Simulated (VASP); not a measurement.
# Re (an interface model) in VASP: a series of runs, part 2 of 2

VASP 6.6.1. The steps go on from the part before.

## (4) Single point, PBE

File INCAR:

```
SYSTEM = Re
PREC = Accurate
ENCUT = 520
EDIFF = 1E-6
ISMEAR = 0
SIGMA = 0.6
LREAL = .False.
LASPH = .True.
NELM = 80
ALGO = Normal
ISIF = 2
LWAVE = .False.
LCHARG = .True.
GGA = PE
LVHAR = .True.
NBANDS = 54
KPAR = 8
```

File KPOINTS:

```
regular mesh
0
Gamma
  19 19 3
  0 0 0
```

File POSCAR:

```
Re                                      
1.0
    2.7757631600      0.0000000000      0.0000000000
   -1.3878815800      2.4038813900      0.0000000000
    0.0000000000      0.0000000000     26.8867914495
  Re            
    12
Direct
     0.0000000000000000    0.0000000000000000    0.9998901321188391
     0.3333330000000032    0.6666669999999968    0.0837719762630463
     0.0000000000000000    0.0000000000000000    0.1662280237369537
     0.3333330000000032    0.6666669999999968    0.2501098678811607
     0.6666669999999968    0.3333330000000032    0.3332234621188414
     0.0000000000000000    0.0000000000000000    0.4171053162630421
     0.6666669999999968    0.3333330000000032    0.4995613537369558
     0.0000000000000000    0.0000000000000000    0.5834431978811631
     0.3333330000000032    0.6666669999999968    0.6665568021188369
     0.6666669999999968    0.3333330000000032    0.7504386462630441
     0.3333330000000032    0.6666669999999968    0.8328946837369580
     0.6666669999999968    0.3333330000000032    0.9167765378811589
```

Potentials or basis: VASP PAW PBE potentials, release 64 (Re).

The run is started by

```sh
> cat potpaw_PBE.64/Re/POTCAR > POTCAR
> mpirun -np 8 vasp_std > vasp.out
```

OUTCAR:

```text
SYSTEM = Re
   PREC = Accurate
   ENCUT = 520
   EDIFF = 1E-6
   ISMEAR = 0
   LREAL = .False.
   LASPH = .True.
   NELM = 80
   ISIF = 2
   GGA = PE

 ion  position               nearest neighbor table
   1  0.000  0.000  1.000-  12 2.75  12 2.75  12 2.75   2 2.77   2 2.77   2 2.77
   2  0.333  0.667  0.084-   3 2.74   3 2.74   3 2.74   1 2.77   1 2.77   1 2.77
   3  0.000  0.000  0.166-   2 2.74   2 2.74   2 2.74   4 2.77   4 2.77   4 2.77
   4  0.333  0.667  0.250-   5 2.75   5 2.75   5 2.75   3 2.77   3 2.77   3 2.77
   5  0.667  0.333  0.333-   4 2.75   4 2.75   4 2.75   6 2.77   6 2.77   6 2.77
   6  0.000  0.000  0.417-   7 2.74   7 2.74   7 2.74   5 2.77   5 2.77   5 2.77
   7  0.667  0.333  0.500-   6 2.74   6 2.74   6 2.74   8 2.77   8 2.77   8 2.77
   8  0.000  0.000  0.583-   9 2.75   9 2.75   9 2.75   7 2.77   7 2.77   7 2.77
   9  0.333  0.667  0.667-   8 2.75   8 2.75   8 2.75  10 2.77  10 2.77  10 2.77
  10  0.667  0.333  0.750-  11 2.74  11 2.74  11 2.74   9 2.77   9 2.77   9 2.77
  11  0.333  0.667  0.833-  10 2.74  10 2.74  10 2.74  12 2.77  12 2.77  12 2.77
  12  0.667  0.333  0.917-   1 2.75   1 2.75   1 2.75  11 2.77  11 2.77  11 2.77

  LATTYP: Found a hexagonal cell.
 ALAT       =     2.7757631600
 C/A-ratio  =     9.6862700093

  Lattice vectors:

 A1 = (   2.7757631600,   0.0000000000,   0.0000000000)
 A2 = (  -1.3878815800,   2.4038813900,   0.0000000000)
 A3 = (   0.0000000000,   0.0000000000,  26.8867914495)

Analysis of symmetry for initial positions (statically):
=====================================================================
 Subroutine PRICEL returns following result:

  LATTYP: Found a trigonal (rhomboedric) cell.
 ALAT       =     9.1044198427
 COS(alpha) =     0.9535238355

  Lattice vectors:

 A1 = (  -0.0000013879,   1.6025883946,  -8.9622637269)
 A2 = (   1.3878801921,  -0.8012929954,  -8.9622637269)
 A3 = (  -1.3878788042,  -0.8012953993,  -8.9622639957)

   3 primitive cells build up your supercell.

[... 170 lines left out ...]
 Gauss-broadening in eV      SIGMA  =   0.60
  energy-cutoff  :      520.00
  volume of cell :      179.40
 maximum number of plane-waves:      4861
 NGX is ok and might be reduce to    24
   NGX = 11   NGY = 11   NGZ = 99

 number of electron      83.9999997 magnetization

 Free energy of the ion-electron system (eV)
  ---------------------------------------------------
  ext. energy  EPLUGINS =         0.00000000
  ---------------------------------------------------
  free energy    TOTEN  =      -149.75105209 eV

  energy without entropy =     -147.88349040  energy(sigma->0) =     -148.81727125

 E-fermi :   7.8433     XC(G=0): -13.6409

 val. band max:        7.8398265785   @ k =  -0.0526   0.2632   0.3333
 cond. band min:       7.8476939593   @ k =   0.4211   0.0000   0.0000
 fundamental gap:      0.0078673808
 Fermi energy:         7.8432631998

 k-point     1 :       0.0000    0.0000    0.0000
  band No.  band energies     occupation
      1      -2.0669      2.00000
      2      -1.7464      2.00000
      3      -1.7464      2.00000
      4      -0.8654      2.00000
      5      -0.8654      2.00000
      6       0.2379      2.00000
[... 1357 lines left out ...]
     53      10.8473      0.00000
     54      10.9401      0.00000

 [... further k-points ...]

------------------------ aborting loop because EDIFF is reached ----------------------------------------

  FORCE on cell =-STRESS in cart. coord.  units (eV):
  Direction    XX          YY          ZZ          XY          YZ          ZX
  --------------------------------------------------------------------------------------
  -------------------------------------------------------------------------------------
  Total        0.8514568      0.8514568      1.2258213      0.0000000      0.0000000      0.0000000
  in kB        7.6039421      7.6039419     10.9472072      0.0000000      0.0000000      0.0000000
  external PRESSURE =       8.7183637 kB  Pullay stress =       0.0000000 kB

 VOLUME and BASIS-vectors are now :
 -----------------------------------------------------------------------------
  energy-cutoff  :      520.00
  volume of cell :      179.40
      direct lattice vectors                 reciprocal lattice vectors
     2.775763160  0.000000000  0.000000000     0.360261284  0.207996951  0.000000000
    -1.387881580  2.403881390  0.000000000     0.000000000  0.415993902  0.000000000
     0.000000000  0.000000000 26.886791449     0.000000000  0.000000000  0.037192984

 POSITION                                       TOTAL-FORCE (eV/Angst)
 -----------------------------------------------------------------------------------
      0.00000      0.00000     26.88384         0.000000     -0.000000      0.036554
     -0.00000      1.60259      2.25236        -0.000000      0.000000     -0.000139
      0.00000      0.00000      4.46934         0.000000     -0.000000      0.000139
     -0.00000      1.60259      6.72465        -0.000000     -0.000000     -0.036554
      1.38788      0.80129      8.95931         0.000000     -0.000000      0.036554
      0.00000      0.00000     11.21462        -0.000000      0.000000     -0.000139
      1.38788      0.80129     13.43160         0.000000     -0.000000      0.000139
      0.00000      0.00000     15.68692        -0.000000      0.000000     -0.036554
     -0.00000      1.60259     17.92157         0.000000     -0.000000      0.036554
      1.38788      0.80129     20.17689        -0.000000      0.000000     -0.000139
     -0.00000      1.60259     22.39387         0.000000     -0.000000      0.000139
      1.38788      0.80129     24.64918         0.000000     -0.000000     -0.036554
 -----------------------------------------------------------------------------------
    total drift:                                0.000000     -0.000000     -0.000014

  FREE ENERGIE OF THE ION-ELECTRON SYSTEM (eV)
  ---------------------------------------------------
  free  energy   TOTEN  =      -149.7510520886 eV

  energy  without entropy=     -147.8834904049  energy(sigma->0) =     -148.81727125
```

OSZICAR:

```text
N       E                     dE             d eps       ncg     rms          rms(c)
DAV:   1     0.183749960023E+04    0.18375E+04   -0.23534E+04 16640   0.194E+03
DAV:   2     0.102137088322E+03   -0.17354E+04   -0.16558E+04 17892   0.180E+03
DAV:   3    -0.114789307129E+03   -0.21693E+03   -0.20177E+03 22740   0.968E+02
[... 13 lines left out ...]
DAV:  60    -0.149751048126E+03   -0.14662E-05   -0.15552E-05  8118   0.384E-03    0.122E-02
DAV:  61    -0.149751048902E+03   -0.77630E-06   -0.14240E-05  8094   0.829E-03    0.637E-03
DAV:  62    -0.149751050241E+03   -0.13390E-05   -0.12508E-05  8076   0.233E-02    0.590E-03
DAV:  63    -0.149751051190E+03   -0.94881E-06   -0.10776E-05  8016   0.932E-03    0.693E-03
DAV:  64    -0.149751052089E+03   -0.89844E-06   -0.95600E-06  8016   0.822E-03
   1 F= -.14975105E+03 E0= -.14881727E+03  d E =-.186756E+01
```

stdout:

```text
POSCAR found type information on POSCAR Re
 POSCAR found :  1 types and      12 ions
 scaLAPACK will be used
 -----------------------------------------------------------------------------
|                                                                             |
[... 39 lines left out ...]
|     molecular-dynamics runs (even for insulators or semiconductors),        |
|     since the presence of unoccupied bands improves wavefunction            |
|     prediction and helps to suppress 'band-crossings'.                      |
|                                                                             |
 -----------------------------------------------------------------------------
```

It took 7.7 min on 8 MPI ranks of Intel Xeon 6975P-C (Granite Rapids), shared host; peak memory 0.9 GiB.

What came out:

* Free energy: -149.7511 eV
* Pressure: 0.9 GPa
* Largest force: 0.037 eV/Å
* Band gap on the k mesh: none (metal or under the smearing width)

Forces on the atoms (eV/Å):
```
Re   0.000  0.000  0.037
Re   0.000  0.000  0.000
Re   0.000  0.000  0.000
Re   0.000  0.000 -0.037
Re   0.000  0.000  0.037
Re   0.000  0.000  0.000
Re   0.000  0.000  0.000
Re   0.000  0.000 -0.037
Re   0.000  0.000  0.037
Re   0.000  0.000  0.000
Re   0.000  0.000  0.000
Re   0.000  0.000 -0.037
```

Levels at points of the mesh, in eV from the Fermi level:
```
           k point  band 38  band 39  band 40  band 41  band 42  band 43  band 44  band 45
(0.00, 0.00, 0.00)    -1.52    -1.52    -1.30    -1.30    -1.08    -1.08    -1.08    -1.08
```

The run has no spin-orbit coupling, so splittings on Re are missing.

## (5) Single point, PBE, non-collinear spin, zero start, spin-orbit coupling

File INCAR:

```
SYSTEM = Re
PREC = Accurate
ENCUT = 520
EDIFF = 1E-6
ISMEAR = 1
SIGMA = 0.1
LREAL = .False.
LASPH = .True.
NELM = 80
ALGO = Normal
ISIF = 2
LWAVE = .False.
LCHARG = .True.
MAGMOM = 0 0 0 0 0 0 0 0 0 0 0 0 0 0 0 0 0 0 0 0 0 0 0 0 0 0 0 0 0 0 0 0 0 0 0 0
LORBIT = 11
LSORBIT = .True.
GGA_COMPAT = .False.
LMAXMIX = 4
GGA = PE
LVHAR = .True.
NBANDS = 106
KPAR = 8
```

File KPOINTS:

```
regular mesh
0
Gamma
  16 16 3
  0 0 0
```

POSCAR is that of step 4.

The run is started by

```sh
> cat potpaw_PBE.64/Re/POTCAR > POTCAR
> mpirun -np 8 vasp_ncl > vasp.out
```

It took 23 min on 8 MPI ranks of Intel Xeon 6975P-C (Granite Rapids), shared host; peak memory 2.2 GiB.

It converged, with:

| Item | Value |
| --- | --- |
| Free energy | -152.7321 eV |
| Pressure | 0.5 GPa |
| Largest force | 0.022 eV/Å |
| Net moment | 0.00 μB per cell |
| Valence electrons inside the program's atomic spheres | Re 6.08 |

Forces in eV/Å, atoms in the order of the input:
```
Re   0.000  0.000 -0.022
Re   0.000  0.000  0.014
Re   0.000  0.000 -0.014
Re   0.000  0.000  0.022
Re   0.000  0.000 -0.022
Re   0.000  0.000  0.014
Re   0.000  0.000 -0.014
Re   0.000  0.000  0.022
Re   0.000  0.000 -0.022
Re   0.000  0.000  0.014
Re   0.000  0.000 -0.014
Re   0.000  0.000  0.022
```

Stress tensor (GPa, compression positive):
```
0.36 0.00 0.00
0.00 0.36 0.00
0.00 0.00 0.87
```

Moments on the atoms (μB; x, y, z):
```
Re  0.00 0.00 0.00
Re  0.00 0.00 0.00
Re  0.00 0.00 0.00
Re  0.00 0.00 0.00
Re  0.00 0.00 0.00
Re  0.00 0.00 0.00
Re  0.00 0.00 0.00
Re  0.00 0.00 0.00
Re  0.00 0.00 0.00
Re  0.00 0.00 0.00
Re  0.00 0.00 0.00
Re  0.00 0.00 0.00
```

## (6) Overview

```csv
level,spin,k mesh,smearing,mesh quality,gap on the mesh (eV),pressure (GPa),largest force (eV/Å)
PBE,off,6 × 6 × 1,methfessel-paxton 0.1 eV,coarse,none,0.2,0.23
PBE+D3(BJ),off,19 × 19 × 3,methfessel-paxton 0.1 eV,not flagged,none,-7.4,0.01
PBE,off,19 × 19 × 3,gaussian 0.6 eV,not flagged,none,0.9,0.04
PBE,"non-collinear, zero start, SOC",16 × 16 × 3,methfessel-paxton 0.1 eV,not flagged,-,0.5,0.02
```

Alike in all rows: task single point; potentials or basis VASP PAW PBE potentials, release 64 (Re); cell as given; cutoff (eV) 520.

Caveats: some runs use coarse meshes.

Total energies depend on the potentials used, so only differences within one code and one set of settings carry meaning.
